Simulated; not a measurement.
# Structures of CuRu: which is lowest?

Plane-wave DFT with scalar-relativistic PAW potentials, cutoff 420 eV, Γ-centred meshes chosen by cell and gap, Gaussian smearing with energies taken to zero width. Every cell was relaxed (cell and atoms) in a run of its own, within the symmetry of its start. Functional: PBE.

Relaxed structures (starts from databases or built by putting these elements on another compound's sites):
A. Fd-3m, 4 atoms in the computed cell, a = 5.951 Å; sites (symmetry × multiplicity) Cu -43m × 8, Ru -43m × 8; start: built
B. Pnma, 8 atoms in the computed cell, a = 4.509 Å, b = 4.362 Å, c = 5.281 Å; sites (symmetry × multiplicity) Cu .m. × 4, Ru .m. × 4; start: built

Rank them by energy. Could pressure change the order?

| structure | group | E − E(lowest) (meV/atom) | V (Å³/atom) | gap on mesh (eV) |
| --- | --- | --- | --- | --- |
| B | Pnma | 0.0 | 12.98 | 0.00 |
| A | Fd-3m | 89 | 13.17 | 0.00 |

B is lowest, 89 meV/atom under A. The lowest is also the densest of these, so pressure wouldn't bring one of the others in at first order. Other structures may lie lower than all of these, and vibrations aren't counted.

Run times: of two timed runs behind this (PBE cell relaxation; inputs of 4 to 8 atoms), the shorter took 40 s of wall time and the longer 3.4 min, on one thread (processor not recorded). The program was a development build.
